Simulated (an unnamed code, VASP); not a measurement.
# TiTe in VASP and in the unnamed code

INCAR

```
ALGO = Fast
EDIFF = 1E-6
EDIFFG = -0.02
ENCUT = 600
GGA = PS
IBRION = 2
ISIF = 3
ISMEAR = -1
LASPH = True
LCHARG = False
LREAL = False
LWAVE = False
NELM = 100
NSW = 60
PREC = Accurate
SIGMA = 0.05
```

The input KPOINTS:

```
k-points
0
Gamma
  8 8 8
```

POSCAR

```
TiTe
1.0
    0.0000000000      3.0500668100      3.0500668100
    3.0500668100      0.0000000000      3.0500668100
    3.0500668100      3.0500668100      0.0000000000
Ti Te
1 1
Direct
    0.5000000000      0.5000000000      0.5000000000
    0.0000000000      0.0000000000      0.0000000000
```

input.yaml

```yaml
crystal:
  lattice:
    - [0.0, 3.05006681, 3.05006681]
    - [3.05006681, 0.0, 3.05006681]
    - [3.05006681, 3.05006681, 0.0]
  atoms:
    - { symbol: Ti, position: [0.5, 0.5, 0.5] }
    - { symbol: Te, position: [0.0, 0.0, 0.0] }
hamiltonian:
  xc: pbesol
  pseudopotentials: { kind: paw }
kpoints:
  mp_grid: { grid: [8, 8, 8] }
scf:
  occupations: { method: fermi_dirac, width: 0.05 }
output:
  forces: true
  stress: true
  eigenvalues: true
relax:
  f_tol: 0.01
  max_steps: 40
  cell: { stress_tol: 0.05 }
```

The cell comes from a database or a generator and needn't be the stable form of this composition.

Alike in both runs: task relaxation of cell and atoms; functional PBEsol; k mesh 8 × 8 × 8; occupations fermi-dirac, width 0.05 eV; no spin polarisation.

```csv
,VASP,unnamed code
version,VASP 6.6.1,unnamed code
potentials or method,"VASP PAW PBE potentials, release 64 (Ti_sv, Te)",unnamed-code PAW
plane-wave cutoff (eV),600,420
valence electrons in the cell,18,28
```

The unnamed code gave:

```
gap on the k mesh at the Fermi level, each at its own relaxed structure (eV) : none
relaxed volume (Å³/atom)                                                     : 21.54
relaxed cell length with the largest relative difference (Å)                 : 3.935
energy change over the relaxation (meV/atom)                                 : -362
```

What did VASP give for the same quantities?

gap on the k mesh at the Fermi level, each at its own relaxed structure (eV): none; relaxed volume (Å³/atom): 21.56; relaxed cell length with the largest relative difference (Å): 3.936; energy change over the relaxation (meV/atom): -359.

A gap of «none» marks a metal or a gap that the smearing closes. The two sets of potentials don't hold the same shells in valence.

Caveats: the volume moved by over 15 %; the bands computed are all filled at some k points, so no gap is given (VASP); the PAW data sets were made with another functional, which shifts forces and pressure a little (VASP); the plane-wave basis is chosen anew once the cell has moved, so the energies of steps on either side of that aren't comparable (unnamed code); the PAW data sets come from PBE, with cores solved anew for the run's functional, which leaves a small shift of forces and pressure (unnamed code). Spin-orbit coupling is left out, which matters for the levels of Te.

Run times:

- unnamed code: 6.5 s of wall time on 2 threads of an AMD EPYC 7R43 (Zen 3), started by `dft run input.yaml --threads 2 --pin off --max-ram 5632MiB --backend cpu --events-out ev --progress --plain --runs-dir out`.

Each run was timed once on a host shared with other jobs, which can slow it. The unnamed code's time covers its whole relaxation, of 6 steps. The unnamed code was a development build.
